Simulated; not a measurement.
# ³³S NMR of the central transition in MoS2 at a changed volume

Cell: a structure deposited in the COD, relaxed with PBE at fixed cell and then changed (volume scaled by 1.06, ions relaxed).

```yaml
crystal:
  lattice:
    - [1.61252, 0.93099, 6.24343]
    - [-1.61252, 0.93099, 6.24343]
    - [0.00000, -1.86198, 6.24343]
  atoms:
    - { symbol: Mo, position: [0.00000, 0.00000, 0.00000] }
    - { symbol: S, position: [0.25088, 0.25088, 0.25088] }
    - { symbol: S, position: [0.41582, 0.41582, 0.41582] }
```

Sites (sets of like atoms) are named by element and the number of their first atom in this list.

Computed with an electronic-structure code: DFT, PBE, plane waves and PAW, scalar-relativistic, collinear spin, 420 eV cutoff, Γ-centred 16×16×16 k-points, Fermi–Dirac smearing 0.02 eV. Start moments as typed (μB): 2 on each Mo, none on the rest.

³³S has I = 3/2 and Q = -69.40 mb (Pyykkö 2018); at 7.05 T its Larmor frequency is ν₀ = 23.1 MHz. Only the quadrupole interaction is simulated: positions count from each site's isotropic chemical shift, and shift anisotropy, dipolar and J coupling are left out.

Q: What does the ³³S spectrum (static powder) show for each site?

A: 

| site | first shell | C_Q (MHz) | η | P_Q (MHz) | δ_QIS (ppm) | breadth (kHz) |
| --- | --- | --- | --- | --- | --- | --- |
| S2 | 3 Mo at 2.42 Å | 9.58 | 0.00 | 9.58 | -4313 | 518 |
| S3 | 3 Mo at 2.42 Å | 9.39 | 0.00 | 9.39 | -4140 | 497 |

δ_QIS = −(ν_Q²/30ν₀²)[I(I+1) − 3/4](1 + η²/3) × 10⁶ ppm with ν_Q = 3|C_Q|/[2I(2I−1)]; it falls as 1/B₀² in ppm, and the breadth as 1/B₀ in kHz.

An axis of threefold or higher order runs through S2 and S3, so V_zz lies along it and η is zero.

With ν_Q/ν₀ up to 0.21, terms beyond second order are no longer negligible.

Without spin–orbit coupling (the program notes it for Mo) the gradients can shift by some per cent, and by up to a factor of two, as the program warns. The start moments die out, and the run ends without spin.

Run time: the run behind this (3 atoms in its input) took 3.7 min (wall time) on one thread of Intel Xeon Platinum 8488C (Sapphire Rapids). The command was `dft run input.yaml --threads 1 --pin off --max-ram 3072MiB --backend cpu --events-out ev --progress --plain --runs-dir out`. The host was shared, so the time is rough. The program was a development build.
